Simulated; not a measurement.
Input, command and steps of a relaxation.

```yaml
crystal:
  lattice:
    - [4.1808818587, 0.0, 0.0]
    - [-2.0904409294, 3.5497548038, 0.0]
    - [0.0, 0.0, 32.0]
  atoms:
    - { symbol: Gd, position: [0.0, 0.0, 0.5068006196], spin: 7.66 }
    - { symbol: S, position: [0.3333333333, 0.6666666667, 0.5445140126] }
    - { symbol: Br, position: [0.6666666667, 0.3333333333, 0.4486853677] }
  periodic: [true, true, false]
basis:
  ecutwfc: 420
kpoints:
  mp_grid: { grid: [6, 6, 1] }
  band_path:
    path:
      - [0, 0, 0]
      - [0.5, 0, 0]
      - [0.3333333333333, 0.3333333333333, 0]
      - [0, 0, 0]
    npoints: 8
hamiltonian:
  xc: pbe
  dispersion: d3bj
  hubbard: { sites: [{ species: Gd, l: f, u_eff: 6.0 }] }
scf:
  occupations: { method: gaussian, width: 0.02 }
  lower_state_search: "off"
output:
  forces: true
  stress: true
  eigenvalues: true
  populations: true
  write_density: true
  write_potential: true
  elf: true
  volumetric_format: npy
magnetization:
  spin_polarized: true
relax:
  adjacent_minimum: "off"
  f_tol: 0.01
  max_steps: 40
```

```bash
dft run input.yaml --threads 4 --pin off --max-ram 10240MiB --backend cpu --events-out ev --progress --plain --runs-dir out
```

The calculation used DFT PBE+U+D3(BJ), scalar-relativistic, plane waves, PAW.

Of 4 frames 4 are shown, positions in Å and forces in eV/Å; the SCF threshold varies from step to step.

```xyz
3
Lattice="4.1809 0.0000 0.0000 -2.0904 3.5498 0.0000 0.0000 0.0000 32.0000" Properties=species:S:1:pos:R:3:forces:R:3 pbc="T T F" step=1 free_energy_over_end_meV_per_atom=1.37
Gd    0.0000    0.0000   16.2176    0.0000   -0.0800    0.0940
S     0.0000    2.3665   17.4244    0.0000    0.1010   -0.1760
Br    2.0904    1.1833   14.3579    0.0000   -0.0210    0.0820
3
Lattice="4.1809 0.0000 0.0000 -2.0904 3.5498 0.0000 0.0000 0.0000 32.0000" Properties=species:S:1:pos:R:3:forces:R:3 pbc="T T F" step=2 free_energy_over_end_meV_per_atom=2.74 taken_back
Gd    0.0000   -0.0081   16.2366    0.0000    0.0570   -0.2630
S     0.0000    2.3891   17.3654    0.0000   -0.0780    0.3060
Br    2.0904    1.1688   14.3981    0.0000    0.0200   -0.0440
3
Lattice="4.1809 0.0000 0.0000 -2.0904 3.5498 0.0000 0.0000 0.0000 32.0000" Properties=species:S:1:pos:R:3:forces:R:3 pbc="T T F" step=3 free_energy_over_end_meV_per_atom=0.02
Gd    0.0000   -0.0047   16.2223    0.0000   -0.0010   -0.0110
S     0.0000    2.3802   17.3969    0.0000   -0.0020    0.0250
Br    2.0904    1.1742   14.3808    0.0000    0.0030   -0.0140
3
Lattice="4.1809 0.0000 0.0000 -2.0904 3.5498 0.0000 0.0000 0.0000 32.0000" Properties=species:S:1:pos:R:3:forces:R:3 pbc="T T F" step=4 free_energy_over_end_meV_per_atom=0.00
Gd    0.0000   -0.0046   16.2219    0.0000   -0.0040   -0.0020
S     0.0000    2.3795   17.4001    0.0000    0.0020    0.0020
Br    2.0904    1.1748   14.3780    0.0000    0.0010    0.0000
```

It took 43 s on 4 threads of Intel(R) Xeon(R) Platinum 8488C (Sapphire Rapids) (shared host), peak memory 1.1 GiB.

The state reached may not be the lowest one. Spin-orbit coupling is left out, which matters for the bands of heavy elements. The sheet is a generated trial structure of the 1T type, which may not exist.
